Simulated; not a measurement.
The calculation used an electronic-structure code, DFT PBE, scalar-relativistic, plane waves, PAW. Settings: cutoff 420 eV, Γ-centred meshes spaced at most about 0.3 Å⁻¹, and about 0.25 Å⁻¹ or finer for metals (2π included), Gaussian smearing. No spin polarisation.

All energies are static (0 K, no zero-point motion).

Question: Order these relaxed structures of Sn3Te by energy, lowest first, with the energy over the lowest of them.
A.

Space group Im-3m (No. 229). a = 6.257 Å, b = 6.257 Å, c = 6.257 Å, α = 90.00°, β = 90.00°, γ = 90.00°
| atom | site | symmetry | x | y | z |
| --- | --- | --- | --- | --- | --- |
| Sn | 6b | 4/mm.m | 0.5000 | 0.0000 | 0.0000 |
| Te | 2a | m-3m | 0.0000 | 0.0000 | 0.0000 |

B.

Space group Pm-3n (No. 223). a = 6.173 Å, b = 6.173 Å, c = 6.173 Å, α = 90.00°, β = 90.00°, γ = 90.00°
```csv
atom,site,symmetry,x,y,z
Sn,6c,-4m.2,0.2500,0.0000,0.5000
Te,2a,m-3.,0.0000,0.0000,0.0000
```

C.

Space group P6_3/mmc (No. 194). a = 5.307 Å, b = 5.307 Å, c = 10.718 Å, α = 90.00°, β = 90.00°, γ = 120.00°
| atom | site | symmetry | x | y | z |
| --- | --- | --- | --- | --- | --- |
| Sn | 2b | -6m2 | 0.0000 | 0.0000 | 0.2500 |
| Sn | 4f | 3m. | 0.3333 | 0.6667 | 0.5364 |
| Te | 2c | -6m2 | 0.3333 | 0.6667 | 0.2500 |

D.

Space group I4/mmm (No. 139). a = 4.592 Å, b = 4.592 Å, c = 11.003 Å, α = 90.00°, β = 90.00°, γ = 90.00°
```tsv
atom	site	symmetry	x	y	z
Sn	4d	-4m2	0.0000	0.5000	0.2500
Sn	2b	4/mmm	0.5000	0.5000	0.0000
Te	2a	4/mmm	0.0000	0.0000	0.0000
```

Answer: A (0 meV/atom), D (133 meV/atom), B (199 meV/atom), C (259 meV/atom). Forms: A Im-3m; D TiAl3 (D0_22) type, I4/mmm; B A15 type, Pm-3n; C P6_3/mmc. Counting Sn atoms around Te (those within 1.25 times the shortest such distance or 1.15 times the sum of covalent radii, 1.27 where that leaves under three; a plus sign parts nearer from farther groups; the shortest distance is added where it exceeds 1.18 times the sum of covalent radii): A has Te 6; D has Te 4+8; B has Te 12 from 3.5 Å; C has Te 5+6. Origin: A, B and C, invented; D, reached from a Materials Project cell.

Spin–orbit coupling, which can matter for Te, is left out. Cells relaxed within their symmetry can be saddle points. Some structure types and database cells were kept out of the candidates from the start, so a known form may be missing.
